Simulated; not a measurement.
**ZnF2: from a first guess to the relaxed CdI2 type**

First guess:

```
CELL_PARAMETERS angstrom
2.88784 0.00000 0.00000
-1.44392 2.50094 0.00000
0.00000 0.00000 4.62054
ATOMIC_POSITIONS crystal
Zn 0.00000 0.00000 0.00000
F 0.33333 0.66667 0.25000
F 0.66667 0.33333 0.75000
```

All numbers below come from DFT, PBE, PAW with the program's default frozen-core files, scalar-relativistic.

Cell and atoms relax within the symmetry of the start on a 14×14×8 k mesh with 0.05 eV Fermi–Dirac smearing.

The start is built from a prototype, known or not as a phase of this compound; the cutoff is 420 eV.

Q: What is the pressure of the first guess?

A: 12.33 GPa.

Q: What does it relax to?

A: a = 3.177 Å, b = 3.177 Å, c = 5.102 Å, α = 90.00°, β = 90.00°, γ = 120.00° (conventional cell), 14.87 Å³ per atom:
Space group P-3m1 (No. 164). a = 3.177 Å, b = 3.177 Å, c = 5.102 Å, α = 90.00°, β = 90.00°, γ = 120.00°
```
atom  site  symmetry       x       y       z
  Zn    1a      -3m.  0.0000  0.0000  0.0000
   F    2d       3m.  0.3333  0.6667  0.1916
```

Q: How much energy does the relaxation release?

A: 146 meV/atom.

Timing: the run behind this (3 atoms in its input) took 2.2 min of wall time on one thread (processor not recorded). The program was a development build.
